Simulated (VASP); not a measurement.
ZrS2:

```
CELL_PARAMETERS angstrom
0.00000 3.12836 3.12836
3.12836 0.00000 3.12836
3.12836 3.12836 0.00000
ATOMIC_POSITIONS crystal
Zr 0.00000 0.00000 0.00000
S 0.25000 0.25000 0.25000
S 0.75000 0.75000 0.75000
```

The cell was built by a generator and needn't be a form met in nature.

Base run:

| Quantity | Value |
| --- | --- |
| Program | VASP 6.6.1 |
| Functional | PBE |
| Potentials or basis | VASP PAW PBE potentials, release 64 (Zr_sv, S) |
| Cutoff | 520 eV |
| k mesh | 8 × 8 × 8 |
| Occupations | fermi-dirac, width 0.02 eV |
| Spin | no spin polarisation |

Its results: band gap on the k mesh none (metal or under the smearing width); pressure 0.3 GPa.

The run is repeated on the same cell with these changes: functional from PBE to r2SCAN. What comes out?

Band gap on the k mesh 0.13 eV, indirect (least direct gap 0.22 eV); pressure -0.1 GPa.

r2SCAN gives the wider gap, since meta-GGAs in the generalised Kohn-Sham scheme recover part of the derivative discontinuity.

Caveats: the PAW data sets were made with another functional, which shifts forces and pressure a little (some runs).

A k mesh can miss the band edges.

Wall-clock times with 3 atoms in the input: PBE single point, 35 s; r2SCAN single point, 1.8 min. They ran on one MPI rank of Intel Xeon Platinum 8259CL (Skylake/Cascade Lake). Launch command: `mpirun -np 1 vasp_std > vasp.out`. Each time covers all that its run computed. The hosts were shared, so the times are rough.
